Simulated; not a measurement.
# Relaxing NaAcO₂ (NaFeO2-type structure)

The computed numbers are results of PBE, scalar-relativistic (no spin polarisation) in a plane-wave PAW code at 600 eV, 8×8×8 k-mesh, Gaussian smearing of 0.05 eV; PAW files: the program's generated set soft_2.

This is a trial structure made by placing the elements on a prototype's sites, so it needn't be the stable form.

The start:

```cif
data_structure
_symmetry_space_group_name_H-M 'P 1'
_symmetry_Int_Tables_number 1
_cell_length_a 7.0522
_cell_length_b 7.0522
_cell_length_c 7.0522
_cell_angle_alpha 30.436
_cell_angle_beta 30.436
_cell_angle_gamma 30.436
_cell_volume 79.78
loop_
_atom_site_label
_atom_site_type_symbol
_atom_site_fract_x
_atom_site_fract_y
_atom_site_fract_z
_atom_site_occupancy
Na1 Na 0.50000 0.50000 0.50000 1
Ac1 Ac 0.00000 0.00000 0.00000 1
O1 O 0.26670 0.26670 0.26670 1
O2 O 0.73330 0.73330 0.73330 1
```

The first steps of the search for zero pressure:

| run | level | k-mesh | kind | V (Å³/atom) | P (GPa) | gap on the mesh (eV) |
| --- | --- | --- | --- | --- | --- | --- |
| 1 | PBE | 6×6×6 | fixed cell | 19.94 | 0.2 | 2.18 |
| 2 | PBE | 6×6×6 | shape and atoms relaxed, volume fixed | 19.94 | -4.1 | 2.46 |

Q: At which volume does PBE reach zero pressure?

A: About 18.0 Å³/atom, about 10 % under the start.

The steps that followed:

| run | level | k-mesh | kind | V (Å³/atom) | P (GPa) | E − E(final) (meV/atom) | gap on the mesh (eV) |
| --- | --- | --- | --- | --- | --- | --- | --- |
| 3 | PBE | 6×6×6 | shape and atoms relaxed, volume fixed | 19.40 | -3.2 | – | 2.56 |
| 4 | PBE | 6×6×6 | shape and atoms relaxed, volume fixed | 18.43 | -1.1 | – | 2.75 |
| 5 | PBE | 6×6×6 | shape and atoms relaxed, volume fixed | 17.99 | 0.1 | – | 2.84 |
| 6 | PBE | 8×8×8 | shape and atoms relaxed, volume fixed | 17.99 | 0.1 | 0.0 | 2.84 |

The final structure (symmetry read at 0.01 Å). It takes space group R-3m (No. 166, trigonal). The conventional cell has a = 3.820 Å, b = 3.820 Å, c = 17.086 Å, α = 90.00°, β = 90.00°, γ = 120.00°. Around Na (site symmetry -3m) lie 6 O at 2.72 Å. Ac (site symmetry -3m) has 6 O at 2.54 Å as nearest neighbours. O (site symmetry 3m) is surrounded by 3 Ac at 2.54 Å and 3 Na at 2.72 Å. (Shells end 15 % past the nearest neighbour.)

At the final geometry the gap, band path included, is 2.84 eV. The equation of state gives B0 = 49 GPa and B0′ = 3.7. The elastic tensor is positive definite (smallest eigenvalue 8.2 GPa). Against the elements' standard states, run alike and uncorrected, the formation energy is -2.50 eV/atom. The runs in the table took roughly 1.6 core-minutes.

**Reading the result.**

Formal charges Na⁺, Ac³⁺, O²⁻ balance and leave closed shells on every ion, so a band insulator is expected, and the gap is 2.84 eV.

Within 0.6 eV of the edges the projected states are 86 % O 2p at the top of the valence band and 36 % Ac 7s at the bottom of the conduction band. The conduction edge mixes several shells, so no single label fits the gap.

Shannon's ionic radii give a check on the bond lengths: Na⁺ with 6 neighbours 1.02 Å + O²⁻ 1.40 Å = 2.42 Å against a computed mean of 2.72 Å; Ac³⁺ with 6 neighbours 1.12 Å + O²⁻ 1.40 Å = 2.52 Å against a computed mean of 2.54 Å. The largest miss is 12 %; bonds longer than the sum point to crowding of the anions, a structure that doesn't suit these ions, or a functional that overestimates volumes.

Kohn–Sham gaps of semilocal functionals lie under measured ones, often by a third or more. Scalar-relativistic only: spin–orbit splittings of the heavy atoms' levels are missing.
